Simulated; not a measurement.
# TiSe2 (CdI2 type): a single-point run

The task is a single-point run on TiSe2 (CdI2 type). The structure is shown as the input types it.

Computed with an electronic-structure code (Kohn-Sham DFT, with the functional, basis and potentials that each input names, unless a step's input says otherwise).

## Step 1: The starting structure

It takes space group P-3m1 (No. 164, trigonal). Conventional cell: a = 3.561 Å, b = 3.561 Å, c = 6.331 Å, α = 90.00°, β = 90.00°, γ = 120.00°. Ti (site symmetry -3m) has 6 Se at 2.56 Å as nearest neighbours. Around Se (site symmetry 3m) lie 3 Ti at 2.56 Å.

As a file:

```
CELL_PARAMETERS angstrom
3.56075 0.00000 0.00000
-1.78037 3.08370 0.00000
0.00000 0.00000 6.33092
ATOMIC_POSITIONS crystal
Ti 0.00000 0.00000 0.00000
Se 0.33333 0.66667 0.23990
Se 0.66667 0.33333 0.76010
```

## Step 2: The calculation

The input, input.yaml:

```yaml
crystal:
  lattice:
    - [3.560748989496, 2.886746337527e-11, 0.0]
    - [-1.780374494773, 3.083699081389, 0.0]
    - [0.0, 0.0, 6.3309198172]
  atoms:
    - { symbol: Ti, position: [0.0, 0.0, 0.0] }
    - { symbol: Se, position: [0.3333333333333, 0.6666666666667, 0.2398975843] }
    - { symbol: Se, position: [0.6666666666667, 0.3333333333333, 0.7601024157] }
basis:
  ecutwfc: 500
  ecutrho_ratio: 4
kpoints:
  mp_grid: { grid: [12, 12, 6] }
hamiltonian:
  xc: r2scan
  hubbard: { sites: [{ species: Ti, l: d, u_eff: -5.0 }] }
scf:
  occupations: { method: gaussian, width: 0.05 }
  max_iter: 100
output:
  forces: true
  stress: true
```

Started as:

```sh
dft run input.yaml --threads 4 --pin off --max-ram 7168MiB --backend cpu --events-out ev --progress --plain --runs-dir out
```

Q: Will this input give a usable result? If not, why, and what should change?

The run converged and reported no error. That alone doesn't make the input a sound one.

In the input, hamiltonian.hubbard.sites is [{species: Ti, l: d, u_eff: -5.0}]. A U of this value distorts the shell's occupations and the levels near the Fermi energy.

Run again and compare: delete hamiltonian.hubbard.sites.

Of two timed runs behind this (inputs of 3 atoms), the shorter needed 5.5 s of wall time and the longer 22 s, on 4 threads of AMD EPYC 7R43 (Zen 3). For example: r2SCAN single point, 22 s. The hosts were shared, and the program was a development build.
